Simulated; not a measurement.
**ZnBr₂: reading a single point**

```xyz
3
Lattice="3.8592 -0.0125 0.0044 -1.9404 3.3321 -0.0020 -1.9258 1.1152 6.4956" Properties=species:S:1:pos:R:3 pbc="T T T"
Zn   -0.0229    0.2274    0.2314
Br   -2.1461    3.2826    4.8243
Br    1.7051    1.1655    1.8020
```

Single point with revPBE, no spin polarisation. Cutoff 420 eV, PAW datasets, 6×6×3 Γ-centred k mesh, tetrahedron filling.

**Question.** How is the charge shared?

**Answer.** Bader charges in e: Zn +0.99, Br -0.52 to -0.47. In the mean Zn gives up most and Br takes most.

**Question.** Which orbitals make up the band edges?

**Answer.** Within 0.7 eV of the edges, the states project mainly on Br p (98 %) below the gap and on Zn s (59 %) and Br p (33 %) above it.

**Question.** Metal or insulator? Give the gap.

**Answer.** The gap on the k mesh is 1.82 eV; the mesh may miss the band edges, so the true gap of this level can be smaller.

**Question.** Describe some of the short contacts.

**Answer.** Zn–Br at 2.52 Å: least valence density 0.37 e/Å³ and ELF 0.31 there. These are pseudo-fields; inside the PAW spheres they differ from the all-electron ones.

Origin: a cell with some sites substituted, so it need not be a known compound. Caveats: empty levels are not fully converged; an odd or shifted mesh can miss the band edges, so this level's true gap may be smaller; atoms or cell far from equilibrium; forces and stress under tetrahedra may miss the slope of the energy; forces of this functional can be a tenth off on these datasets.

Run time: the run behind this (3 atoms in its input) took 23 s on 2 threads (processor not recorded). The program was a development build.
